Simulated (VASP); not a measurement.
Set up this calculation in VASP 6.6.1, as the native input.

```
Task                               : single point
Functional                         : HSE06
Potentials or basis                : VASP PAW PBE potentials, release 64 (H)
Cutoff                             : 450 eV
k mesh                             : 1 × 1 × 1
Occupations                        : gaussian, width 0.02 eV
Spin                               : no spin polarisation
Grid for exact exchange (PRECFOCK) : Fast
Screening parameter                : 0.2 1/A
Further INCAR settings             : ALGO = Normal; EDIFF = 1e-07; NBANDS = 8
```

The system is H2, in a box.

```xyz
2
Lattice="10.0000 0.0000 0.0000 0.0000 10.0000 0.0000 0.0000 0.0000 10.0000" Properties=species:S:1:pos:R:3 pbc="T T T"
H     5.0000    5.0000    4.5300
H     5.0000    5.0000    5.4700
```

The input as run:

POSCAR

```
H
1.0
   10.0000000000      0.0000000000      0.0000000000
    0.0000000000     10.0000000000      0.0000000000
    0.0000000000      0.0000000000     10.0000000000
H
2
Direct
    0.5000000000      0.5000000000      0.4530000000
    0.5000000000      0.5000000000      0.5470000000
```

INCAR.step1

```
SYSTEM = H
  PREC = Accurate
  ENCUT = 450
  EDIFF = 1E-5
  ISMEAR = 0
  SIGMA = 0.02
  LREAL = .FALSE.
  LASPH = .TRUE.
  NELM = 100
  ALGO = Normal
  ISIF = 2
  LWAVE = .TRUE.
  LCHARG = .FALSE.
  NBANDS = 8
  GGA = PE
```

INCAR.step2

```
SYSTEM = H
  PREC = Accurate
  ENCUT = 450
  EDIFF = 1E-7
  ISMEAR = 0
  SIGMA = 0.02
  LREAL = .FALSE.
  LASPH = .TRUE.
  NELM = 100
  ALGO = Normal
  ISIF = 2
  LWAVE = .FALSE.
  LCHARG = .FALSE.
  GGA = PE
  LHFCALC = .TRUE.
  HFSCREEN = 0.2
  PRECFOCK = Fast
  NBANDS = 8
  ISTART = 1
```

KPOINTS

```
regular mesh
0
G
  1 1 1
  0 0 0
```

Potentials or basis: VASP PAW PBE potentials, release 64 (H).

Launch:

```bash
$ cat potpaw_PBE.64/H/POTCAR > POTCAR
$ cp INCAR.step1 INCAR
$ mpirun -np 1 vasp_std > vasp.out
$ cp INCAR.step2 INCAR
$ mpirun -np 1 vasp_std > vasp.out
```

Results of the run:

The largest force is 3.971 eV/Å and the gap between the frontier levels is 10.42 eV.

Caveat: the PAW data sets were made with another functional, which shifts forces and pressure a little.

Wall time 4.1 min on 1 thread of Intel(R) Xeon(R) Platinum 8175M CPU @ 2.50GHz (Skylake/Cascade Lake), with other jobs on the host, peak memory 0.7 GiB.
